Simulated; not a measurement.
F started on an O site next to O started in the widest void in monoclinic HfO2, 97 atoms, charge −1 (first site at 0.464, 0.419, 0.580 in fractions of the cell)

All numbers come from an electronic-structure code (PAW, plane waves, no spin–orbit coupling) at the single k point (¼, ¼, ¼) without its symmetry partners. The atoms were relaxed with PBEsol in a fixed cell; other functionals are single points on those atoms unless said otherwise. The valence top and gap of the host come from its small cell on a dense mesh, with the band extrema sought between the mesh points, lined up by the mean potential, PBEsol gap 3.97 eV, HSE06 gap 5.67 eV, r²SCAN gap 4.58 eV. The charge correction uses an assumed dielectric constant of 18.

Relaxed structure:

```xyz
97
Lattice="10.1920 0.0000 -0.0281 0.0000 10.3531 0.0000 -1.7307 0.0000 10.3983" Properties=species:S:1:pos:R:3 pbc="T T T"
Hf    1.2338    0.2354    1.0805
Hf    0.3634    0.2270    6.2657
Hf    1.2676    5.4159    1.0682
Hf    0.3842    5.4066    6.2359
Hf    6.3335    0.2435    1.1048
Hf    5.4381    0.2282    6.3290
Hf    6.0277    5.2463    1.1389
Hf    5.5832    5.4793    6.3062
Hf    3.5631    2.8931    1.5321
Hf    2.5008    2.7647    6.6372
Hf    3.4597    7.9970    1.4803
Hf    2.5631    7.9692    6.7014
Hf    8.5268    2.8323    1.5145
Hf    7.6528    2.8227    6.7544
Hf    8.4888    7.9508    1.4966
Hf    7.6812    8.0288    6.7340
Hf    3.1286    4.9899    3.8713
Hf    2.1290    4.8941    9.2329
Hf    3.0069   10.1178    4.0902
Hf    2.1322   10.1592    9.3139
Hf    8.0913    4.9381    4.0962
Hf    7.2258    4.9955    9.3554
Hf    8.1029   10.1415    4.1094
Hf    7.1869   10.1659    9.3317
Hf    0.8446    2.3823    3.6446
Hf   -0.0835    2.3781    8.9043
Hf    0.7885    7.5517    3.6696
Hf   -0.0550    7.5580    8.8723
Hf    5.8814    2.3225    3.7595
Hf    4.8850    2.5088    8.9274
Hf    5.9244    7.5801    3.6606
Hf    4.9940    7.5193    8.9420
O     0.0497    1.7345    1.7876
O    -0.8122    1.7280    7.0137
O     0.0350    6.9148    1.7740
O    -0.7890    6.9328    6.9714
O     5.1572    1.6793    1.8905
O     4.2613    1.7727    6.9334
O     5.2791    7.1052    1.7057
O     4.2738    6.8529    7.0220
O     4.9720    3.6034    0.1470
O     4.5709    9.5736    0.8121
O     3.7225    9.4896    6.0412
O     9.7385    4.3334    0.8153
O     8.8433    4.3190    6.0062
O     9.6680    9.5047    0.8123
O     8.8439    9.5240    6.0117
O     4.0361    3.1560    3.6853
O     3.4269    3.7384    8.1704
O     4.1471    8.5749    3.4189
O     3.2817    8.6069    8.6347
O     9.2801    3.4508    3.4065
O     8.4080    3.4646    8.6276
O     9.2421    8.6059    3.4155
O     8.4102    8.6579    8.6106
O    -0.3686    0.8687    4.3860
O    -1.2659    0.8707    9.5904
O    -0.3686    6.0216    4.3759
O    -1.2264    6.0612    9.5859
O     4.7894    0.7144    4.3910
O     3.8357    0.9022    9.5628
O     4.7929    6.0528    4.4006
O     3.7731    6.0334    9.6592
O     1.8133    3.9059    2.4616
O     0.9715    3.8960    7.6583
O     1.8645    9.1051    2.4799
O     1.0111    9.1221    7.6809
O     6.9240    3.8683    2.5234
O     6.1155    3.9933    7.7032
O     6.9680    9.1318    2.5043
O     6.0851    9.1181    7.7197
O     2.7795    1.3742    0.0768
O     1.9326    1.2974    5.2529
O     2.8262    6.5437    0.0539
O     1.9796    6.5020    5.2494
O     7.8575    1.3548    0.1446
O     7.0246    1.3378    5.3572
O     7.8605    6.5136    0.0951
O     7.0776    6.5249    5.3377
O     2.3714    1.2330    2.6712
O     1.5309    1.3016    7.8638
O     2.3163    6.4967    2.6530
O     1.4974    6.4167    7.8512
O     7.4799    1.2576    2.7368
O     6.5144    1.3252    7.9638
O     7.4400    6.3969    2.7285
O     6.6075    6.4836    7.9157
O     1.5280    3.8607    5.0721
O     0.6105    3.8989   10.2785
O     1.4289    9.0110    5.0873
O     0.5641    9.0410   10.2776
O     6.5205    3.8561    5.1262
O     5.7351    3.8749   10.3078
O     6.5458    9.0137    5.1164
O     5.6245    9.0295   10.2973
O     4.1800    4.8568    1.9859
F     3.8139    4.3672    5.8805
```

Chemical potentials μ are those of reference phases of the elements at zero temperature by the same functional (the usual solids, diamond for C, grey Sn, and the molecules H2, N2, O2, F2, Cl2, Br2 and S8).

```tsv
functional	E(defect) − E(host) − Σ nμ + q·E_VBM (eV)	monopole (eV)	alignment (eV)	formation energy at E_F = VBM (eV)	moment (μB)	wall time, shared host
PBEsol	1.27	0.11	-0.13	1.25	0 (no spin)	12 s on NVIDIA GB200 (relaxation)
```

(1) Estimate the formation energy and moment that HSE06 gives on these atoms.

HSE06 one-electron levels near the gap (the ten most localised at most), from the host's valence top, not corrected for the charge's images:

| level (eV) | spin | filling | atoms sharing it | element of the atom with most weight |
| --- | --- | --- | --- | --- |
| -0.25 | both | 2.00 | 15.9 | O |
| -0.11 | both | 2.00 | 19.1 | O |
| 0.13 | both | 2.00 | 5.5 | O |
| 0.32 | both | 2.00 | 5.2 | O |
| 5.82 | both | 0.00 | 48.2 | spread |
| 5.96 | both | 0.00 | 58.8 | spread |

r²SCAN one-electron levels near the gap (the ten most localised at most), from the host's valence top, not corrected for the charge's images:

| level (eV) | spin | filling | atoms sharing it | element of the atom with most weight |
| --- | --- | --- | --- | --- |
| -0.24 | both | 2.00 | 15.7 | O |
| -0.11 | both | 2.00 | 19.1 | O |
| 0.14 | both | 2.00 | 5.7 | O |
| 0.33 | both | 2.00 | 5.3 | O |
| 4.70 | both | 0.00 | 47.3 | spread |
| 4.84 | both | 0.00 | 57.6 | spread |

All elements are taken at their own reference at once; growth conditions shift these energies, within the limits that competing phases set.

One k point and a cell of this size can leave errors of several tenths of an eV in such numbers.

## Answers

(1) 2.50 eV at E_F = VBM (2.52 eV before the monopole term 0.11 eV and the alignment -0.13 eV), moment 0 (no spin). r²SCAN gives 1.44 eV.
